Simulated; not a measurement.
La3In from its elements: all-electron against pseudopotential results

```xyz
4
Lattice="5.0775 0.0000 0.0000 0.0000 5.0775 0.0000 0.0000 0.0000 5.0775" Properties=species:S:1:pos:R:3 pbc="T T T"
La    0.0000    2.5388    2.5388
La    2.5388    0.0000    2.5388
La    2.5388    2.5388    0.0000
In    0.0000    0.0000    0.0000
```

The cell comes from a relaxation on PAW files under the same functional, begun from a database entry that needn't be the ground state.

All numbers are PBE results (scalar-relativistic) from the program, with a Γ-centred 7×7×7 k mesh, Fermi–Dirac smearing of 0.05 eV, no spin polarisation. Methods: LAPW: all electrons, basis error target 0.5 meV/atom; PAW: frozen-core files, cutoff 420 eV.

The elements are taken as In bct, La dhcp, each relaxed on PAW files under the same functional and computed by the same method as the compound; zero-point and thermal terms are left out.

Spin–orbit coupling is left out, which matters for the heavy atoms.

**Question.** Give the formation energy by each method, with the residual pressure at this cell and the LAPW gap.

**Answer.** 

| method | ΔE(formation) (eV/atom) | P at this cell (GPa) | gap (eV) |
| --- | --- | --- | --- |
| LAPW | -0.304 | 0.04 | 0.00 |
| PAW | -0.305 | 0.02 | – |

**Question.** Give the LAPW value for one formula unit in kJ/mol.

**Answer.** -0.304 eV/atom × 4 atoms × 96.485 kJ/(mol·eV) = -117.3 kJ/mol, at zero temperature and without zero-point motion.

Timing: of two timed runs behind this (inputs of 4 atoms), the shorter needed 11 s of wall time and the longer 78 s, on one thread of Arm Neoverse V1. Launch command: `dft run input.yaml --threads 1 --pin off --max-ram 3072MiB --backend cpu --events-out ev --progress --plain --runs-dir out`. The hosts were shared with other jobs. The program was a development build.
